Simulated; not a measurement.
# GeSe$_{2}$: levels along high-symmetry lines

```
Ge Se
1.0
     0.00000    3.29903    3.29903
     3.29903    0.00000    3.29903
     3.29903    3.29903    0.00000
Ge Se
1 2
Direct
  0.00000 0.00000 0.00000
  0.25000 0.25000 0.25000
  0.75000 0.75000 0.75000
```

Atoms are numbered in the order listed.

The cell was built from the fluorite type and relaxed in the same program, and has space group Fm-3m; it needn't be a known or the stable phase.

Level of theory: DFT, PBE, all-electron LAPW, scalar-relativistic.

Numerical set-up: a Γ-centred 13×13×13 k mesh, Fermi–Dirac smearing of 0.05 eV, basis error target 1 meV/atom, no spin polarisation.

Points in fractions of the reciprocal vectors of this cell: Γ (0, 0, 0), X (0.5, 0, 0.5), U (0.625, 0.25, 0.625), K (0.375, 0.375, 0.75), L (0.5, 0.5, 0.5), W (0.5, 0.25, 0.75). The path joins them by straight lines in the order Γ–X–U–K–Γ–L–W–X; legs that retrace an earlier one aren't tabulated. Energies are in eV from the Fermi level.

**Question.** List the levels at L between -8 and 6 eV.

**Answer.** -7.32, -3.25 (×2), -2.84, -2.09 (×2), 0.78, 3.89 (×2), 5.18.

**Question.** List the levels at W between -8 and 6 eV.

**Answer.** -5.20, -2.82 (×2), -0.82, 0.73, 0.92, 3.11, 4.33 (×2).

**Question.** List the levels at U between -8 and 6 eV.

**Answer.** -4.59, -4.45, -1.14, -0.91, -0.29, 0.96, 3.83, 4.21, 4.24.

**Question.** What is the band gap?

**Answer.** none: bands cross the Fermi level, a metal.

Time and hardware: the run behind this (3 atoms in its input) took 52 s of wall time on one thread (processor not recorded). The program was a development build.
